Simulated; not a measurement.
Method: DFT PBE, scalar-relativistic, plane waves, PAW. Settings: cutoff 420 eV, Γ-centred meshes spaced at most about 0.3 Å⁻¹, and about 0.25 Å⁻¹ or finer for metals (2π included), Gaussian smearing. No spin polarisation in the final relaxations.

Temperature and zero-point effects are left out. All come from trial cells, and lower structures may exist.

**Question.** Which of these relaxed structures of LiAlBW is the lowest in energy?
1.

```
Li Al B W
1.0
     3.05634    0.00000    0.00000
    -1.52817    2.64687    0.00000
     0.00000    0.00000    7.21893
Li Al B W
1 1 1 1
Direct
  0.66667 0.33333 0.70629
  0.33333 0.66667 0.01321
  0.00000 0.00000 0.21283
  0.33333 0.66667 0.38106
```

2.

```
Li Al B W
1.0
     2.84426    0.00000    0.00000
    -1.42213    2.46320    0.00000
     0.00000    0.00000    7.96435
Li Al B W
1 1 1 1
Direct
  0.66667 0.33333 0.70762
  0.00000 0.00000 0.00560
  0.33333 0.66667 0.20098
  0.00000 0.00000 0.39918
```

**Answer.** 1. It has space group P3m1 (No. 156); the next, 2, with space group P3m1 (No. 156), lies 134 meV/atom higher. Counting Al, Li or W atoms around B (for each partner element, those within 1.25 times its shortest distance or 1.15 times the sum of covalent radii, where it is the nearest in units of that sum or under 1.3; a plus sign parts groups by distance over the sum of covalent radii), the lowest and the next both have B 3+3. Even the lowest lies +0.25 eV/atom against the elements.

These runs have no spin–orbit coupling, which can matter for W. A magnetic state wasn't ruled out in cells without spin, among them P3m1 at 14.6 Å³/atom, P3m1 at 13.9 Å³/atom. Cells relaxed within their symmetry can be saddle points. The P3m1 cell of LiAlBW came from shaking the P3m1 one. Some structure types and database cells were kept out of the candidates from the start, so a known form may be missing.

Run times: of two of the runs behind this (PBE cell relaxation; inputs of 4 atoms), the shorter took 4.3 min of wall time and the longer 4.8 min, on one thread of Arm Neoverse N1. Launch command: `dft run input.yaml --threads 1 --pin off --max-ram 2560MiB --backend cpu --events-out ev --progress --plain --runs-dir out`. The hosts were shared with other jobs. The program was a development build.
